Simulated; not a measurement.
Method: DFT PBE, scalar-relativistic, plane waves, PAW. Settings: cutoff 420 eV, Γ-centred meshes spaced at most about 0.3 Å⁻¹, and about 0.25 Å⁻¹ or finer for metals (2π included), Gaussian smearing. No spin polarisation.

These are static total energies at zero pressure.

Two relaxed structures of NbTe7:

A.

```
Nb Te
1.0
     9.32561    0.00000    0.00000
     0.00000    9.32561    0.00000
     0.00000    0.00000    5.38078
Nb Te
1 7
Direct
  0.50000 0.50000 0.40507
  0.79301 0.50000 0.27945
  0.20699 0.50000 0.27945
  0.50000 0.79301 0.27945
  0.50000 0.20699 0.27945
  0.50000 0.00000 0.65134
  0.00000 0.50000 0.65134
  0.50000 0.50000 0.88623
```

B.

```
Nb Te
1.0
     8.84731    0.00000    0.00000
    -4.42365    7.66199    0.00000
     0.00000    0.00000    5.39278
Nb Te
1 7
Direct
  0.00000 0.00000 0.50000
  0.18954 0.81046 0.50000
  0.18954 0.37907 0.50000
  0.62093 0.81046 0.50000
  0.81046 0.18954 0.50000
  0.81046 0.62093 0.50000
  0.37907 0.18954 0.50000
  0.00000 0.00000 0.00000
```

Question: Which is lower in energy, and by how much?

Answer: A is lower, by 60 meV/atom. A has space group P4mm (No. 99), 58.5 Å³/atom and no gap on its mesh; B has space group P6/mmm (No. 191), 45.7 Å³/atom and no gap. Counting Te atoms around Nb (those within 1.25 times the shortest such distance or 1.15 times the sum of covalent radii, 1.27 where that leaves under three), A has Nb 6 and B has Nb 8. A and B both hold Te–Te units of three or more atoms. Even the lower one lies +0.10 eV/atom against the reference forms of the elements (uncorrected), so neither is stable at this level. Both come from invented guesses. The lowest form computed isn't among them: it has space group R3m (No. 160), 36.5 Å³/atom and lies 30 meV/atom below the best shown.

Weakly bound directions are ill-defined at this level, which has no dispersion term (P6/mmm), and this can change margins and order among such cells. These runs have no spin–orbit coupling, which can matter for Te. Cells relaxed within their symmetry can be saddle points. Some types were kept out of the candidates beforehand, so the set may lack a known form.
